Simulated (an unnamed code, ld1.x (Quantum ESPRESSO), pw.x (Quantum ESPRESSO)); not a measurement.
## From atom to crystal: PAW potential for ruthenium (Ru)

ld1.x (Quantum ESPRESSO) 7.5 input, shortened:

```
&input
   title='Ru', zed=44., rel=1, dft='PBE', iswitch=3,
   config='[Kr] 4d7 5s0 5p0'
 /
 &inputp
   pseudotype=3, lpaw=.true., tm=.true., lloc=-2, rcloc=1.75,
   nlcc=.true., new_core_ps=.true.,
   which_augfun='BESSEL', rmatch_augfun=1.45
 /
6
4S  1  0   2.00   0.00  1.30  1.50  0.0
5S  2  0   0.00   0.00  1.30  1.50  0.0
4P  2  1   6.00   0.00  1.70  1.80  0.0
5P  3  1   0.00   0.00  1.70  1.80  0.0
4D  3  2   7.00   0.00  1.70  2.00  0.0
4D  3  2   0.00  -0.35  1.70  2.00  0.0
 &test
   configts(1)='4s2 4p6 4d7 5s0 5p0'
 /
```

Atomic tests: cutoffs needed: 30 Ry and 50 Ry (the cutoffs (Ry, on a coarse ladder) from which the occupation-weighted sum of valence levels, in a spherical-Bessel basis at the reference potential, stays within 10 and 1 mRy of its value at 400 Ry); ghost test: no extra level below or beside the all-electron valence levels (s, p, d, f tested) (spherical-Bessel basis up to 400 Ry, 20 bohr box); largest excitation error: -5.8 meV (all-electron minus pseudo) for 4s2 4p6 4d5 5s0 5p0, out of 7 test configurations.

Crystal test: bcc Ru in pw.x 7.5, no spin, 15³ k-points, Fermi–Dirac smearing 0.01 Ry, cutoffs 60/480 Ry. The reference is all-electron LAPW (unnamed code) with the same functional, mesh and smearing; V0 and B0 come from Birch–Murnaghan fits to the pressures at five volumes. Errors are pseudo minus all-electron; Δ is the rms difference of the E(V) curves that follow from these fits, minima aligned, over ±6 % about the mean V0. Mesh and smearing are coarse, so the numbers serve the comparison and aren't converged zero-temperature values; the lattice is a test structure that the element need not adopt.

All-electron: a0 = 3.056 Å (V0 = 14.28 Å³/atom), B0 = 274.2 GPa.

Problem. How far does the potential miss the all-electron equation of state?

Solution. mean pressure error (GPa): +2.36; a0 (Å): 3.065; a0 error (%): +0.27; B0 error (%): -0.6; Δ (meV/atom): 7.0.

| V (Å³/atom) | P all-electron (GPa) | P pseudo (GPa) |
| --- | --- | --- |
| 13.482 | 18.03 | 20.89 |
| 13.837 | 9.23 | 11.88 |
| 14.192 | 1.63 | 3.94 |
| 14.547 | -4.93 | -2.86 |
| 14.902 | -10.59 | -8.68 |

Problem. At the middle volume, how do free energy and pressure move when the wave cutoff is lowered (ecutrho held at 480 Ry)?

Solution.

```
cutoff (Ry)  shift of F (meV/atom)  shift of P (GPa)
         27                 +577.8             -9.70
         36                 +136.1             -6.48
         48                  +11.1             +0.23
```

The run at the middle volume (120 k-points, 25 iterations) took about 62 s on one core of a shared host (Neoverse-V1, 32 threads, 247 GiB, load 25).
